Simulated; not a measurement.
A crystal relaxed with r2SCAN in a PAW code has space group I-42d (No. 122) and a = 5.903 Å, c = 11.629 Å.

```json
{"atom": "P", "site": "4a", "x": "0.0000", "y": "0.5000", "z": "0.2500"}
{"atom": "Ga", "site": "8d", "x": "0.2978", "y": "0.7500", "z": "0.6250"}
{"atom": "Xx", "site": "4b", "x": "0.5000", "y": "0.0000", "z": "0.2500"}
```

With r2SCAN the gap is 0.14 eV and direct, at Γ. HSE06 gives a direct gap of 0.44 eV at Γ. Meshes: r2SCAN 6×6×6, HSE06 4×4×4.

**Question.** Which element is Xx?
A. N
B. Bi
C. Sb
D. As

**Answer.** B. Xx is Bi: Ga2BiP as one 8-atom ordering (I-42d) on the zincblende lattice. P is surrounded by 4 Ga at 2.39 Å; Ga is surrounded by 2 P at 2.39 Å and 2 Bi at 2.72 Å; Bi is surrounded by 4 Ga at 2.72 Å.

Simulation only: spin-unpolarised, and no claim that this is the phase found in nature.

Spin-orbit coupling is left out; in compounds of Pb, Bi, Tl or Hg it can lower a gap by up to about 1 eV, split its edges or invert the bands.

Run times: 5 timed runs behind this (inputs of 8 atoms) needed 33 s to 1.8 min of wall time each (median 82 s), on 2 threads of AMD EPYC 7R13 (Zen 3), plus one NVIDIA H100 GPU for one of the runs. The hosts were shared with other jobs. The program was a development build.
